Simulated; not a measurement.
GaSb (zincblende), relaxed with r2SCAN in a PAW code. The symmetry is F-43m (No. 216, cubic); a = 6.132 Å in the conventional setting, 28.82 Å³ an atom. Ga is surrounded by 4 Sb at 2.66 Å; Sb is surrounded by 4 Ga at 2.66 Å.

The axes x, y and z are those of this cell:
```xyz
2
Lattice="0.0000 3.0659 3.0659 3.0659 0.0000 3.0659 3.0659 3.0659 0.0000" Properties=species:S:1:pos:R:3 pbc="T T T"
Ga    0.0000    0.0000    0.0000
Sb    1.5329    1.5329    1.5329
```

Unstrained: r2SCAN gives a direct gap of 0.414 eV at Γ. With HSE06 the gap is 0.772 eV and direct, at Γ. Meshes: r2SCAN 8×8×8, HSE06 6×6×6. Strains are changes of length per length, and xy shears are angles. After each strain the atoms were relaxed again with r2SCAN within the symmetry that the strain leaves, so tilts or polar shifts that break it weren't tested; points keep the names that they have in the unstrained zone. No spin polarisation and no zero-point or thermal motion.

**Question.** One strain changed the r2SCAN stress by xx +0.03, yy +0.03, zz 0.00, xy -1.01 GPa (compression positive) and the gap by -0.094 eV (r2SCAN), -0.099 eV (HSE06). Which kind of strain was it, and roughly how large?

**Answer.** Xy shear, engineering strain (angle) +2.3 %. The pattern of the stress gives the kind; the size needs the stiffness, so it is an estimate.

**Question.** Apply uniaxial -3.34 % along z, other directions held. How far does the gap move, against the unstrained cell?

**Answer.** r2SCAN: the gap goes from 0.414 to 0.531 eV (+0.117 eV); with r2SCAN the top three valence levels at Γ, degenerate before, become 1+2 from the top over 203 meV. HSE06: the gap goes from 0.772 to 0.906 eV (+0.134 eV). The r2SCAN energy rises by 9.0 meV an atom.

**Question.** Estimate what epitaxial +1.03 % in the xy plane, free normal strain -0.86 % does to the gap.

**Answer.** r2SCAN: the gap goes from 0.414 to 0.249 eV (-0.165 eV); with r2SCAN the top three valence levels at Γ, degenerate before, become 1+2 from the top over 111 meV. HSE06: the gap goes from 0.772 to 0.597 eV (-0.175 eV). The r2SCAN energy rises by 1.7 meV an atom.

Spin-orbit coupling is left out, which matters wherever the heavy atoms make up the band edges.

The meshes of the hybrids are coarse, so their gaps aren't converged to the digits shown.

The splittings at Γ are without spin-orbit coupling, which regroups them where it is of like size or larger.

Wall-clock times with 2 atoms in the input: r2SCAN single point (4 runs), 2.6 to 8.3 s each; HSE06 single point (4 runs), 38 to 68 s each. They ran on 4 threads of Arm Neoverse V2 (where recorded). Each time covers all that its run computed. Some hosts were shared with other jobs. The program was a development build.
